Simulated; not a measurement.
The cell below belongs to a search over invented structures; it isn't taken from experiment.

Input and command of a plane-wave DFT calculation:

```yaml
crystal:
  lattice:
    - [3.04314, 0.0, 0.0]
    - [-1.52157, 2.63543654, 0.0]
    - [0.0, 0.0, 21.2066958]
  atoms:
    - { symbol: Pr, position: [0.33333333, 0.66666667, 0.84845853] }
    - { symbol: Pr, position: [0.66666667, 0.33333333, 0.15154147] }
    - { symbol: Mg, position: [0.33333333, 0.66666667, 0.07937114] }
    - { symbol: Mg, position: [0.66666667, 0.33333333, 0.77636051] }
    - { symbol: Mg, position: [0.66666667, 0.33333333, 0.92062886] }
    - { symbol: Mg, position: [0.33333333, 0.66666667, 0.22363949] }
basis:
  ecutwfc: 660
kpoints:
  mp_grid: { grid: [6, 6, 1] }
hamiltonian:
  xc: pbe
  pseudopotentials:
    kind: paw
    paw: { Pr: "pseudopotentials/pbe/nc/lanthanide_3plus/Pr.nc.paw" }
scf:
  occupations: { method: gaussian, width: 0.2 }
  lower_state_search: "off"
output:
  forces: true
  stress: true
  eigenvalues: true
relax:
  adjacent_minimum: "off"
  f_tol: 0.08
  max_steps: 16
  cell: { stress_tol: 0.8 }
```

```bash
dft run input.yaml --threads 1 --pin off --max-ram 2816MiB --backend cpu --events-out ev --progress --plain --runs-dir out
```

Processor: Arm Neoverse V2, 1 thread, on a host shared with other jobs.

**Question.** How long does it run, and how much memory does it take?

**Answer.** About 66 s, peak memory 0.55 GiB. It solves 38 bands at 7 k points (after reduction by symmetry) with about 8985 plane waves (on the last cell), in 94 SCF iterations over 11 ionic steps.

With its 4f electrons in the core of a norm-conserving potential, the lanthanide is trivalent by construction, without f bands, f moments or other valences.
